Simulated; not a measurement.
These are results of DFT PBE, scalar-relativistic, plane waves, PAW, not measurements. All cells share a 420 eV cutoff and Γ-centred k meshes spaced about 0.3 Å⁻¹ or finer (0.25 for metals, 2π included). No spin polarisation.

Temperature and zero-point effects are left out.

Two relaxed structures of HfTa2N4:

A.

```
Hf Ta N
1.0
    -3.36339    3.36339    3.66957
     3.36339   -3.36339    3.66957
     3.36339    3.36339   -3.66957
Hf Ta N
2 4 8
Direct
  0.00000 0.00000 0.00000
  0.75000 0.25000 0.50000
  0.87500 0.62500 0.25000
  0.37500 0.62500 0.75000
  0.37500 0.12500 0.75000
  0.37500 0.62500 0.25000
  0.54022 0.33950 0.20072
  0.61123 0.91050 0.70072
  0.08950 0.79022 0.70072
  0.08950 0.38877 0.29928
  0.20978 0.91050 0.29928
  0.13877 0.33950 0.79928
  0.66050 0.45978 0.79928
  0.66050 0.86123 0.20072
```

B.

```
Hf Ta N
1.0
     5.80712   -1.56354    0.00000
     5.80712    1.56354    0.00000
    -2.38873    0.00000    4.75108
Hf Ta N
1 2 4
Cartesian
  0.0000 0.0000 0.0000
  2.5814 0.0000 1.3293
  6.6441 0.0000 3.4218
  8.7533 0.0000 2.6099
  4.1863 0.0000 0.0051
  0.4722 0.0000 2.1411
  5.0392 0.0000 4.7460
```

**Question.** Which form is favoured at zero pressure, and by what margin per atom?

**Answer.** B is lower, by 44 meV/atom. A has space group I4_1/amd (No. 141), 11.9 Å³/atom and no gap on its mesh; B has space group C2/m (No. 12), 12.3 Å³/atom and no gap. Counting N atoms around Hf and Ta (those within 1.25 times the shortest such distance or 1.15 times the sum of covalent radii), A has Hf 4, Ta 6 and B has Hf 6, Ta 6. The lower one is the more open, so pressure narrows the difference. In A, Hf has 4 N at 2.12 Å, 4 N at 2.83 Å and 4 Ta at 3.23 Å; around Ta lie 6 N at 2.12–2.17 Å, 4 Ta at 3.00 Å and 2 Hf at 3.23 Å; N is surrounded by 1 Hf at 2.12 Å and 3 Ta at 2.12–2.17 Å. In B, Hf has 6 N at 2.19–2.25 Å, 2 Ta at 2.90 Å and 2 Hf at 3.13 Å; Ta has 3 N at 2.05–2.08 Å, 3 N at 2.26–2.27 Å, 1 Hf at 2.90 Å and 6 Ta at 3.13–3.15 Å; N on its first site is surrounded by 2 Ta at 2.05 Å, 1 Hf at 2.19 Å and 1 Ta at 2.26 Å; 1 more site not described. Both come from trial cells of a structure search, whose lowest cell (spinel type, Fd-3m, 12.6 Å³/atom) lies 11 meV/atom below the lower of the two.

Spin–orbit coupling, which can matter for Hf and Ta, is left out. Trial moments fell under 0.15 μB along the way in I4_1/amd and C2/m; another start might hold them. Cells relaxed within their symmetry can be saddle points. Some structure types and database cells were kept out of the candidates from the start, so a known form may be missing.

Wall time of the runs with 7 to 14 atoms in the input, where recorded: PBE single point (4 runs), 38 to 54 s each; PBE cell relaxation (3 runs), 77 s to 4.8 min each. They ran on one thread of Arm Neoverse V1. Launch command: `dft run input.yaml --threads 1 --pin off --max-ram 2560MiB --backend cpu --events-out ev --progress --plain --runs-dir out`. This isn't a like-for-like benchmark. The hosts were shared with other jobs. The program was a development build.
